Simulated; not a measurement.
CaAlBrCl3: from a guess to a relaxed structure

Theory: DFT PBE, scalar-relativistic, plane waves, PAW. Cutoff 420 eV, Gaussian smearing, Γ-centred meshes. Cell and atoms relax first on a coarse mesh, the cell is then made exact in the group found at 0.06 to 0.08 Å, and last on a converged mesh; the steps can't lower the symmetry of their start. No spin polarisation.

Recipe of this trial structure of CaAlBrCl3: random cell by space group and Wyckoff sites (Fmm2, No. 42). Its size is a rough estimate.

```cif
data_structure
_symmetry_space_group_name_H-M 'Fmm2'
_symmetry_Int_Tables_number 42
_cell_length_a 7.5064
_cell_length_b 10.9517
_cell_length_c 8.6164
_cell_angle_alpha 90.000
_cell_angle_beta 90.000
_cell_angle_gamma 90.000
_cell_volume 708.34
loop_
_atom_site_label
_atom_site_type_symbol
_atom_site_symmetry_multiplicity
_atom_site_Wyckoff_symbol
_atom_site_fract_x
_atom_site_fract_y
_atom_site_fract_z
_atom_site_occupancy
Ca1 Ca 4 a 0.50000 0.00000 0.50629 1
Al1 Al 4 a 0.50000 0.00000 0.02039 1
Br1 Br 4 a 0.50000 0.00000 0.81001 1
Cl1 Cl 8 b 0.25000 0.25000 0.52458 1
Cl2 Cl 4 a 0.50000 0.00000 0.21916 1
```

The zero of energy is the elements' standard structures at the same level (Cl₂ as a molecule); no fitted shifts are applied. The references include crystalline Br.

Q: What does it relax into?

A: The symmetry goes from Fmm2 (No. 42) to I4mm (No. 107). The volume per atom shrinks by 8.2 %, from 29.5 to 27.1 Å³. The shortest distance goes from 1.71 Å (Al–Cl) to 2.32 Å (Al–Cl). The end is written in a standard setting, so origin, axes and order of atoms can differ from the start's. Conventional cell: a = 5.579 Å, c = 10.446 Å. Ca is surrounded by 5 Cl at 2.70–2.79 Å and 1 Br at 2.88 Å; around Al lie 1 Cl at 2.32 Å, 1 Br at 2.55 Å and 4 Cl at 2.79 Å; Br is surrounded by 1 Al at 2.55 Å and 1 Ca at 2.88 Å; Cl on a site of symmetry 2mm is surrounded by 2 Al at 2.79 Å and 2 Ca at 2.79 Å; Cl on a site of symmetry 4mm has 1 Al at 2.32 Å and 1 Ca at 2.70 Å.

Space group I4mm (No. 107). a = 5.579 Å, b = 5.579 Å, c = 10.446 Å, α = 90.00°, β = 90.00°, γ = 90.00°
```json
{"atom": "Ca", "site": "2a", "symmetry": "4mm", "x": "0.0000", "y": "0.0000", "z": "0.0061"}
{"atom": "Al", "site": "2a", "symmetry": "4mm", "x": "0.5000", "y": "0.5000", "z": "0.0259"}
{"atom": "Br", "site": "2a", "symmetry": "4mm", "x": "0.0000", "y": "0.0000", "z": "0.2822"}
{"atom": "Cl", "site": "4b", "symmetry": "2mm.", "x": "0.5000", "y": "0.0000", "z": "0.0215"}
{"atom": "Cl", "site": "2a", "symmetry": "4mm", "x": "0.5000", "y": "0.5000", "z": "0.2479"}
```

Q: Give its energy and gap.

A: The energy over the elements is −1.47 eV/atom and the gap on the 8×8×8 mesh of the 6-atom cell is 0 eV (a metal).

The last run used Gaussian smearing of 0.10 eV. An odd number of electrons in the primitive cell allows no gap without spin; a larger cell or a magnetic state could open one. The reference form of Br is held partly by dispersion forces, which this level lacks. Symmetry constrained the relaxation, so the result can be a saddle point. Another cell of the same search, in P1, lies 181 meV/atom lower, so this cell isn't the stable form at this level.

Cost: 3 of the runs behind this (PBE cell relaxation; inputs of 6 to 12 atoms) took 59 s to 5.2 min of wall time each, on 1 to 4 threads of Arm Neoverse V1. Launch command of the longest: `dft run input.yaml --threads 4 --pin off --max-ram 10240MiB --backend cpu --events-out ev --progress --plain --runs-dir out`. The hosts were shared, so the times are rough. The program was a development build.
